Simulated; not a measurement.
**Band structure of NbTe2**

```
Nb Te
1.0
     0.00000    3.43288    3.43288
     3.43288    0.00000    3.43288
     3.43288    3.43288    0.00000
Nb Te
1 2
Direct
  0.00000 0.00000 0.00000
  0.25000 0.25000 0.25000
  0.75000 0.75000 0.75000
```

Atoms are numbered in the order listed.

The cell was built from the fluorite type and relaxed in the same program, and has space group Fm-3m; it needn't be a known or the stable phase.

Spin polarisation is left out, and whether a magnetic state lies lower isn't shown here.

Spin–orbit coupling is left out, though it moves levels of the heavy atoms by tenths of an eV or more.

Computed with DFT, PBE, all-electron LAPW, scalar-relativistic.

Sampling and basis: a Γ-centred 9×9×9 k mesh, Fermi–Dirac smearing of 0.03 eV, basis error target 1 meV/atom, no spin polarisation.

Points in fractions of the reciprocal vectors of this cell: Γ (0, 0, 0), X (0.5, 0, 0.5), U (0.625, 0.25, 0.625), K (0.375, 0.375, 0.75), L (0.5, 0.5, 0.5), W (0.5, 0.25, 0.75). The path joins them by straight lines in the order Γ–X–U–K–Γ–L–W–X; legs that retrace an earlier one aren't tabulated. Energies are in eV from the Fermi level.

Q: Metal or insulator at this level of theory?

A: No gap opens: metallic or semimetallic.

Q: Tabulate bands 33 to 38, counted from the lowest band of the run, along the path.

A: 
```json
{"k (1/Å)": "0.00", "point": "Γ", "band 33": "-0.43", "band 34": "-0.43", "band 35": "-0.09", "band 36": "-0.09", "band 37": "-0.09", "band 38": "3.36"}
{"k (1/Å)": "0.13", "point": "", "band 33": "-1.16", "band 34": "-0.41", "band 35": "-0.12", "band 36": "-0.12", "band 37": "0.23", "band 38": "2.72"}
{"k (1/Å)": "0.26", "point": "", "band 33": "-2.26", "band 34": "-0.33", "band 35": "-0.24", "band 36": "-0.24", "band 37": "0.30", "band 38": "2.33"}
{"k (1/Å)": "0.39", "point": "", "band 33": "-2.88", "band 34": "-0.51", "band 35": "-0.51", "band 36": "-0.22", "band 37": "0.13", "band 38": "2.30"}
{"k (1/Å)": "0.52", "point": "", "band 33": "-1.79", "band 34": "-0.88", "band 35": "-0.88", "band 36": "-0.14", "band 37": "-0.09", "band 38": "2.54"}
{"k (1/Å)": "0.65", "point": "", "band 33": "-1.24", "band 34": "-1.24", "band 35": "-0.62", "band 36": "-0.39", "band 37": "0.04", "band 38": "2.85"}
{"k (1/Å)": "0.78", "point": "", "band 33": "-1.49", "band 34": "-1.49", "band 35": "-0.56", "band 36": "0.13", "band 37": "0.53", "band 38": "2.36"}
{"k (1/Å)": "0.92", "point": "X", "band 33": "-1.58", "band 34": "-1.58", "band 35": "-0.62", "band 36": "0.17", "band 37": "1.40", "band 38": "1.73"}
{"k (1/Å)": "0.96", "point": "", "band 33": "-1.59", "band 34": "-1.58", "band 35": "-0.60", "band 36": "0.17", "band 37": "1.40", "band 38": "1.72"}
{"k (1/Å)": "1.01", "point": "", "band 33": "-1.63", "band 34": "-1.57", "band 35": "-0.54", "band 36": "0.17", "band 37": "1.41", "band 38": "1.67"}
{"k (1/Å)": "1.05", "point": "", "band 33": "-1.70", "band 34": "-1.57", "band 35": "-0.46", "band 36": "0.18", "band 37": "1.42", "band 38": "1.59"}
{"k (1/Å)": "1.10", "point": "", "band 33": "-1.79", "band 34": "-1.56", "band 35": "-0.35", "band 36": "0.20", "band 37": "1.43", "band 38": "1.46"}
{"k (1/Å)": "1.15", "point": "", "band 33": "-1.90", "band 34": "-1.56", "band 35": "-0.24", "band 36": "0.22", "band 37": "1.27", "band 38": "1.45"}
{"k (1/Å)": "1.19", "point": "", "band 33": "-2.03", "band 34": "-1.54", "band 35": "-0.14", "band 36": "0.24", "band 37": "1.05", "band 38": "1.48"}
{"k (1/Å)": "1.24", "point": "U", "band 33": "-2.18", "band 34": "-1.53", "band 35": "-0.06", "band 36": "0.27", "band 37": "0.78", "band 38": "1.51"}
{"k (1/Å)": "1.32", "point": "", "band 33": "-2.30", "band 34": "-1.51", "band 35": "-0.02", "band 36": "0.29", "band 37": "0.64", "band 38": "1.57"}
{"k (1/Å)": "1.40", "point": "", "band 33": "-2.52", "band 34": "-1.49", "band 35": "0.01", "band 36": "0.30", "band 37": "0.53", "band 38": "1.65"}
{"k (1/Å)": "1.48", "point": "", "band 33": "-2.79", "band 34": "-1.47", "band 35": "0.04", "band 36": "0.29", "band 37": "0.50", "band 38": "1.71"}
{"k (1/Å)": "1.56", "point": "", "band 33": "-2.79", "band 34": "-1.47", "band 35": "0.04", "band 36": "0.29", "band 37": "0.50", "band 38": "1.71"}
{"k (1/Å)": "1.64", "point": "", "band 33": "-2.52", "band 34": "-1.49", "band 35": "0.01", "band 36": "0.30", "band 37": "0.53", "band 38": "1.65"}
{"k (1/Å)": "1.72", "point": "", "band 33": "-2.30", "band 34": "-1.51", "band 35": "-0.02", "band 36": "0.29", "band 37": "0.64", "band 38": "1.57"}
{"k (1/Å)": "1.80", "point": "K", "band 33": "-2.18", "band 34": "-1.53", "band 35": "-0.06", "band 36": "0.27", "band 37": "0.78", "band 38": "1.51"}
{"k (1/Å)": "1.94", "point": "", "band 33": "-2.68", "band 34": "-1.46", "band 35": "-0.09", "band 36": "0.01", "band 37": "0.37", "band 38": "1.64"}
{"k (1/Å)": "2.08", "point": "", "band 33": "-3.20", "band 34": "-1.57", "band 35": "-0.76", "band 36": "-0.09", "band 37": "0.51", "band 38": "1.69"}
{"k (1/Å)": "2.22", "point": "", "band 33": "-2.93", "band 34": "-2.29", "band 35": "-0.73", "band 36": "-0.20", "band 37": "0.65", "band 38": "1.69"}
{"k (1/Å)": "2.35", "point": "", "band 33": "-2.45", "band 34": "-2.34", "band 35": "-0.47", "band 36": "-0.21", "band 37": "0.74", "band 38": "1.75"}
{"k (1/Å)": "2.49", "point": "", "band 33": "-1.68", "band 34": "-1.56", "band 35": "-0.24", "band 36": "-0.13", "band 37": "0.67", "band 38": "2.03"}
{"k (1/Å)": "2.63", "point": "", "band 33": "-0.98", "band 34": "-0.79", "band 35": "-0.12", "band 36": "-0.07", "band 37": "0.34", "band 38": "2.60"}
{"k (1/Å)": "2.77", "point": "Γ", "band 33": "-0.43", "band 34": "-0.43", "band 35": "-0.09", "band 36": "-0.09", "band 37": "-0.09", "band 38": "3.36"}
{"k (1/Å)": "2.88", "point": "", "band 33": "-0.75", "band 34": "-0.75", "band 35": "-0.31", "band 36": "0.17", "band 37": "0.17", "band 38": "2.65"}
{"k (1/Å)": "3.00", "point": "", "band 33": "-1.18", "band 34": "-1.18", "band 35": "-0.85", "band 36": "0.41", "band 37": "0.41", "band 38": "2.03"}
{"k (1/Å)": "3.11", "point": "", "band 33": "-1.58", "band 34": "-1.58", "band 35": "-1.51", "band 36": "0.44", "band 37": "0.44", "band 38": "1.59"}
{"k (1/Å)": "3.22", "point": "", "band 33": "-2.10", "band 34": "-1.93", "band 35": "-1.93", "band 36": "0.29", "band 37": "0.29", "band 38": "1.34"}
{"k (1/Å)": "3.34", "point": "", "band 33": "-2.47", "band 34": "-2.21", "band 35": "-2.21", "band 36": "0.08", "band 37": "0.08", "band 38": "1.27"}
{"k (1/Å)": "3.45", "point": "", "band 33": "-2.45", "band 34": "-2.41", "band 35": "-2.41", "band 36": "-0.08", "band 37": "-0.08", "band 38": "1.31"}
{"k (1/Å)": "3.56", "point": "L", "band 33": "-2.48", "band 34": "-2.48", "band 35": "-2.40", "band 36": "-0.14", "band 37": "-0.14", "band 38": "1.35"}
{"k (1/Å)": "3.65", "point": "", "band 33": "-2.50", "band 34": "-2.23", "band 35": "-2.18", "band 36": "-0.11", "band 37": "-0.11", "band 38": "1.38"}
{"k (1/Å)": "3.75", "point": "", "band 33": "-2.58", "band 34": "-1.88", "band 35": "-1.68", "band 36": "-0.02", "band 37": "-0.02", "band 38": "1.47"}
{"k (1/Å)": "3.84", "point": "", "band 33": "-2.67", "band 34": "-1.63", "band 35": "-1.08", "band 36": "0.07", "band 37": "0.11", "band 38": "1.60"}
{"k (1/Å)": "3.93", "point": "", "band 33": "-2.78", "band 34": "-1.50", "band 35": "-0.42", "band 36": "0.10", "band 37": "0.24", "band 38": "1.71"}
{"k (1/Å)": "4.02", "point": "", "band 33": "-2.86", "band 34": "-1.47", "band 35": "0.06", "band 36": "0.19", "band 37": "0.40", "band 38": "1.72"}
{"k (1/Å)": "4.12", "point": "", "band 33": "-2.92", "band 34": "-1.49", "band 35": "0.00", "band 36": "0.39", "band 37": "0.90", "band 38": "1.70"}
{"k (1/Å)": "4.21", "point": "W", "band 33": "-2.94", "band 34": "-1.50", "band 35": "-0.03", "band 36": "0.42", "band 37": "1.30", "band 38": "1.69"}
{"k (1/Å)": "4.27", "point": "", "band 33": "-2.62", "band 34": "-1.51", "band 35": "-0.04", "band 36": "0.39", "band 37": "1.32", "band 38": "1.58"}
{"k (1/Å)": "4.34", "point": "", "band 33": "-2.32", "band 34": "-1.52", "band 35": "-0.09", "band 36": "0.33", "band 37": "1.37", "band 38": "1.51"}
{"k (1/Å)": "4.41", "point": "", "band 33": "-2.05", "band 34": "-1.53", "band 35": "-0.19", "band 36": "0.26", "band 37": "1.45", "band 38": "1.46"}
{"k (1/Å)": "4.47", "point": "", "band 33": "-1.85", "band 34": "-1.55", "band 35": "-0.33", "band 36": "0.21", "band 37": "1.43", "band 38": "1.54"}
{"k (1/Å)": "4.54", "point": "", "band 33": "-1.70", "band 34": "-1.56", "band 35": "-0.47", "band 36": "0.18", "band 37": "1.41", "band 38": "1.64"}
{"k (1/Å)": "4.60", "point": "", "band 33": "-1.61", "band 34": "-1.57", "band 35": "-0.58", "band 36": "0.17", "band 37": "1.41", "band 38": "1.71"}
{"k (1/Å)": "4.67", "point": "X", "band 33": "-1.58", "band 34": "-1.58", "band 35": "-0.62", "band 36": "0.17", "band 37": "1.40", "band 38": "1.73"}
```

Timing: the run behind this (3 atoms in its input) took 54 s of wall time on one thread of Intel Xeon Platinum 8488C (Sapphire Rapids). Launch command: `dft run input.yaml --threads 1 --pin off --max-ram 3072MiB --backend cpu --events-out ev --progress --plain --runs-dir out`. The host was shared with other jobs. The program was a development build.
